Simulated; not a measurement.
input.yaml

```yaml
crystal:
  lattice:
    - [2.4348961957, 0.0, 0.0]
    - [-1.2174480979, 2.108681961, 0.0]
    - [0.0, 0.0, 3.8465712799]
  atoms:
    - { symbol: Fe, position: [0.3333333333, 0.6666666667, 0.25] }
    - { symbol: Fe, position: [0.6666666667, 0.3333333333, 0.75] }
hamiltonian:
  xc: r2scan
  pseudopotentials:
    kind: paw_fr
    paw:
      Fe: "pseudopotentials/Fe.paw"
basis:
  ecutwfc: 500
  fft_grid_basis: typed
kpoints:
  mp_grid: { grid: [15, 15, 8], shift: [0, 0, 0] }
magnetization:
  noncollinear: true
  spin_orbit: true
scf:
  occupations: { method: fermi_dirac, width: 0.1 }
```

Terminal output

```
Engine: dft, x86_64-unknown-linux-gnu
Pseudopotentials: kind: paw_fr
Pseudopotential: Fe, paw_fr, valence charge 16, recommended cutoff 500 eV (meta_gga) 
Functional definition: r2SCAN
  parameter k0 = 0.174
  parameter k1 = 0.065
  parameter a1 = 4.9479
  exchange = r2scan_x(k0 = k0, k1 = k1, a1 = a1)
  correlation = r2scan_c
non-collinear run that drives no moment, with spin-orbit: no starting moment large enough to seed its density (crystal.atoms[].spin), no starting occupations that ask for one, no magnetisation constraint and no magnetic field, so the semilocal B_xc is pinned to zero
Crystal: 2 atoms, lattice volume = 19.750 Å³
Basis set: ecut = 500 eV, 525 PW (Γ), exchange–correlation on 72×72×120 points (64 copies of the dense FFT grid, shifted against one another)
Bands: 40, of which v1, the nominal top of the filled ones, is band 32 counted from 1 (31 counted from 0)
Symmetry: 24 space group operations + 24 with time reversal
Magnetic group: BNS 194.264 (UNI 1494), of the structure as read, at distance tolerance 2.7e-5 Å
k-points: 135 of 1800
Projection manifold: j_resolved (fully-relativistic pseudo-atomic orbitals)
Non-local potential: Fe, projectors of the file, l = 0: 3, l = 1: 4, l = 2: 6, l = 3: 2
PAW form: soft (Blöchl's): semilocal exchange-correlation on the pseudo side does not see the compensation charge
PAW frozen core: Fe, regenerated for the run's functional (the file was generated under x = pbe(κ = 0.804, μ = 0.2195149727645171), c = pbe(β = 0.06672455060314922))
PAW one-centre angular grid: Fe, 590 points (default); XC on 224 Gauss nodes
Initial density: superposition of atomic densities (chi_scale 0.1, normalization cell)
Initial wavefunctions: pseudopotential atomic-orbital guess
Functional: x = r2scan, c = r2scan; τ floored in thin density (d = 2e-4 eV/Å³)
SCF iter   1: F=—  HF=-8968.392443 eV  |F-HF|=—  |Δ(HF+E_count)|=         —  Δρ=1.32e-1  dr2=2.06e0  dr2_τ=2.57e-2  dr2_m=0.00e0 (ungated)  ethr=3.10e-3  |M|=0.00e0 ∫|m|=0.00e0 μB  |m|>n=0.0e0 m-floor=0.0e0 τ_xc=0.0e0  β_m=0.30  ⟨swp⟩=6.9  Hψ=28473  notcnv=0  defer=244
automatic band count: the SCF goes on with 48 bands, as 40 were too few: the levels above may hold too much charge
SCF iter   2: F=—  HF=-8968.083600 eV  |F-HF|=—  |Δ(HF+E_count)|=   3.09e-1  Δρ=4.91e-2  dr2=3.12e-1  dr2_τ=1.04e-2  dr2_m=0.00e0 (ungated)  ethr=3.10e-3  |M|=0.00e0 ∫|m|=0.00e0 μB  |m|>n=0.0e0 m-floor=0.0e0 τ_xc=0.0e0  β_m=0.38  ⟨swp⟩=2.9  Hψ=5545  notcnv=0  defer=622
SCF iter   3: F=—  HF=-8968.016739 eV  |F-HF|=—  |Δ(HF+E_count)|=   6.69e-2  Δρ=1.24e-2  dr2=2.19e-2  dr2_τ=9.28e-5  dr2_m=0.00e0 (ungated)  ethr=9.74e-4  |M|=0.00e0 ∫|m|=0.00e0 μB  |m|>n=0.0e0 m-floor=0.0e0 τ_xc=0.0e0  β_m=0.57  ⟨swp⟩=2.1  Hψ=4441  notcnv=0  defer=622
SCF iter   4: F=—  HF=-8968.016077 eV  |F-HF|=—  |Δ(HF+E_count)|=   6.62e-4  Δρ=1.12e-2  dr2=1.36e-2  dr2_τ=2.87e-5  dr2_m=0.00e0 (ungated)  ethr=6.86e-5  |M|=0.00e0 ∫|m|=0.00e0 μB  |m|>n=0.0e0 m-floor=0.0e0 τ_xc=0.0e0  β_m=0.79  ⟨swp⟩=2.0  Hψ=5856  notcnv=0  defer=622
SCF iter   5: F=—  HF=-8968.016552 eV  |F-HF|=—  |Δ(HF+E_count)|=   4.75e-4  Δρ=1.12e-3  dr2=1.75e-4  dr2_τ=8.23e-7  dr2_m=0.00e0 (ungated)  ethr=4.24e-5  |M|=0.00e0 ∫|m|=0.00e0 μB  |m|>n=0.0e0 m-floor=0.0e0 τ_xc=0.0e0  β_m=0.79  ⟨swp⟩=2.1  Hψ=4802  notcnv=0  defer=624
SCF iter   6: F=—  HF=-8968.016594 eV  |F-HF|=—  |Δ(HF+E_count)|=   4.25e-5  Δρ=6.55e-4  dr2=5.44e-5  dr2_τ=3.31e-7  dr2_m=0.00e0 (ungated)  ethr=5.48e-7  |M|=0.00e0 ∫|m|=0.00e0 μB  |m|>n=0.0e0 m-floor=0.0e0 τ_xc=0.0e0  β_m=0.90  ⟨swp⟩=2.1  Hψ=5079  notcnv=0  defer=624
SCF iter   7: F=—  HF=-8968.016593 eV  |F-HF|=—  |Δ(HF+E_count)|=   1.55e-6  Δρ=7.72e-5  dr2=7.54e-7  dr2_τ=8.81e-9  dr2_m=0.00e0 (ungated)  ethr=1.70e-7  |M|=0.00e0 ∫|m|=0.00e0 μB  |m|>n=0.0e0 m-floor=0.0e0 τ_xc=0.0e0  β_m=0.88  ⟨swp⟩=2.2  Hψ=4155  notcnv=0  defer=624
SCF iter   8: F=-8968.016593 eV  HF=-8968.016593 eV  |F-HF|=7.38e-9  |Δ(HF+E_count)|=   1.83e-7  Δρ=1.06e-5  dr2=9.78e-9  dr2_τ=6.14e-10  dr2_m=0.00e0 (ungated)  ethr=3.13e-10  |M|=0.00e0 ∫|m|=0.00e0 μB  |m|>n=0.0e0 m-floor=0.0e0 τ_xc=0.0e0  ⟨swp⟩=3.1  Hψ=8109  notcnv=0
SCF 1 converged in 8 iterations: F = -8968.016593 eV  dr2 = 9.78e-9
SCF converged after 8 iterations
Magnetization: |M| = 0.0000 μB,  M = (+0.0000, +0.0000, +0.0000) μB
Absolute magnetization: 0.0000 μB (∫|m|)
  site 0: m = (+0.0000, +0.0000, +0.0000) μB, |m| = 0.0000 μB  (R = 0.98 Å)
  site 1: m = (+0.0000, +0.0000, +0.0000) μB, |m| = 0.0000 μB  (R = 0.98 Å)
Free energy (F): -8968.016593 eV
Harris-Foulkes:  -8968.016593 eV  (|F-HF|=7.38e-9)
Internal energy: -8967.939389 eV  (E = F + TS)
E sigma→0 (E₀):  -8967.977991 eV
Entropy (-TS):   -0.077204 eV (-38.602 meV/atom)
Fermi energy:    21.712314 eV
--- Per-component energies (eV) ---
  E_band       = -373.465674
  E_kinetic    = 712.944965
  E_local      = -3775.007901  (includes V_loc(G=0)·N_el)
  E_nonlocal   = 430.208638
  E_hartree    = 1603.514328
  E_xc         = -230.575960
  E_vxc        = -342.740458  (∫ρ·V_xc dr)
  E_paw        = -2746.733065  (= ΣΔE_a)
  E_vpaw       = -630.742282  (= ΣTr[D̂ρ^β])
  E_aug_tail   = 0.000584  (compensation charges beyond the density's cutoff)
  E_vtau       = 24.835137  (kinetic-family band-sum trace: ∫τ·v_τ [+ j·A + Jᵃ·Aᵃ] dr)
  E_ewald      = -4961.712069
  E_core_change = -0.578908  (= ΣΔE_core)
  E_smearing   = -0.077204  (= −TS)
  E_closure    = -0.000000  (closes the sum)
  Σ components = -8968.016593   (vs F -8968.016593, Δ=0.00e0)
```

Command:

```sh
dft run input.yaml --threads 1 --pin off --max-ram 3584MiB --backend cpu --events-out ev --progress --plain --runs-dir out
```

On 1 thread of Intel(R) Xeon(R) Platinum 8259CL CPU @ 2.50GHz (Skylake/Cascade Lake) (shared host) this took about 63 s of wall time and 63 s of CPU time.
